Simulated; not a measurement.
**Levels of theory for PBi (puckered monolayer)**

All numbers come from a plane-wave code. These are computed values for a non-magnetic cell that may be hypothetical; none is a measurement.

Structure: PBi as a puckered monolayer, at its r2SCAN minimum. In-plane lattice: a = 4.554 Å, b = 3.999 Å, γ = 90.0°; thickness between the outer nuclei 2.95 Å. P is surrounded by 1 P at 2.18 Å and 2 Bi at 2.70 Å; Bi is surrounded by 2 P at 2.70 Å and 1 Bi at 3.06 Å.

```
P Bi
1.0
     4.55363    0.00000    0.00000
     0.00000    3.99887    0.00000
     0.00000    0.00000   29.75418
P Bi
2 2
Direct
  0.02609 0.00000 0.35573
  0.97391 0.00000 0.28283
  0.41397 0.50000 0.36893
  0.58603 0.50000 0.26963
```
The sheet repeats along a and b alone.

Relaxed lattice by functional, symmetry kept:
```tsv
functional	k mesh	a (Å)	b (Å)	thickness (Å)
PBE	4×6×1	4.446	4.070	2.98
r2SCAN	6×6×1	4.554	3.999	2.95
PBEsol	6×6×1	4.308	4.009	2.98
LDA	6×6×1	4.251	3.985	2.98
HSE06	4×4×1	4.471	4.035	2.91
```

Gaps on the r2SCAN cell, each the least over its mesh and the special points:
```json
{"level": "LDA", "k mesh": "6×6×1", "gap (eV)": "0.11", "kind": "direct", "edges": "Γ–X (0.82)", "least direct gap (eV)": "0.11"}
{"level": "PBE", "k mesh": "6×6×1", "gap (eV)": "0.18", "kind": "direct", "edges": "Γ–X (0.80)", "least direct gap (eV)": "0.18"}
{"level": "PBE+SOC", "k mesh": "6×6×1", "gap (eV)": "0.16", "kind": "indirect", "edges": "Γ–X (0.82) → Γ", "least direct gap (eV)": "0.42"}
{"level": "r2SCAN", "k mesh": "6×6×1", "gap (eV)": "0.30", "kind": "indirect", "edges": "Γ–X (0.82) → Γ", "least direct gap (eV)": "0.33"}
{"level": "HSE06", "k mesh": "4×4×1", "gap (eV)": "0.47", "kind": "direct", "edges": "Γ–X (0.82)", "least direct gap (eV)": "0.47"}
{"level": "HSE06+SOC", "k mesh": "4×4×1", "gap (eV)": "0.44", "kind": "indirect", "edges": "Γ–X (0.82) → Γ", "least direct gap (eV)": "0.68"}
{"level": "PBE0", "k mesh": "4×4×1", "gap (eV)": "0.82", "kind": "direct", "edges": "Γ–X (0.82)", "least direct gap (eV)": "0.82"}
{"level": "r2SCAN0", "k mesh": "4×4×1", "gap (eV)": "1.02", "kind": "direct", "edges": "Γ–X (0.82)", "least direct gap (eV)": "1.02"}
{"level": "Hartree-Fock", "k mesh": "4×4×1", "gap (eV)": "4.43", "kind": "indirect", "edges": "Γ–X (0.82) → Γ", "least direct gap (eV)": "4.99"}
```
PBE, PBE+SOC, HSE06+SOC: smearing of 0.02 eV; the others have fixed occupations.
Wave cutoffs: 420 eV, 500 eV (r2SCAN, r2SCAN0).
Points off the special ones are mesh points or PBE's searched band edges, reused at the other levels.

HSE06 gives a direct gap of 0.47 eV at Γ–X (0.82 of the way from Γ). Spin-orbit coupling changes the PBE gap by -0.02 eV, to 0.16 eV, and turns it indirect. Spin-orbit coupling changes the HSE06 gap by -0.03 eV, to 0.44 eV, and turns it indirect. With so small a gap spin-orbit coupling can invert the bands, which the size of the gap doesn't show: the edges may have crossed and parted again.

r2SCAN covers 40 % of the step from PBE to HSE06. Spin-orbit coupling changes the least gap by -0.03 eV, while at Γ the distance between the top filled and the lowest empty level goes from 1.64 to 1.22 eV: it reshapes the band edges, and can invert them, so it can't be left out. Direct and least gap lie within 0.04 eV at some levels, so the kind of gap isn't settled.

Only the levels marked +SOC include spin-orbit coupling.

Gaps or overlaps of about a tenth of an eV are at the limit of these meshes: between the points read a gap can be smaller or closed.

The meshes of the hybrids are coarse, so their gaps aren't converged to the digits shown.

Run times: 14 timed runs behind this (inputs of 4 atoms) took 12 s to 5.9 min of wall time each (median 77 s), on 2 threads of AMD EPYC 7R13 (Zen 3), plus one NVIDIA H100 GPU for 11 of the runs. For example: LDA single point, 12 s on 2 threads; LDA relaxation, 18 s on one NVIDIA H100 GPU, with 2 threads; r2SCAN single point, 24 s on 2 threads; PBE0 single point, 78 s on one NVIDIA H100 GPU, with 2 threads; r2SCAN relaxation, 1.8 min on one NVIDIA H100 GPU, with 2 threads; HSE06 relaxation, 5.9 min on one NVIDIA H100 GPU, with 2 threads. Each time covers all that its run computed. The hosts were shared, and the program was a development build.
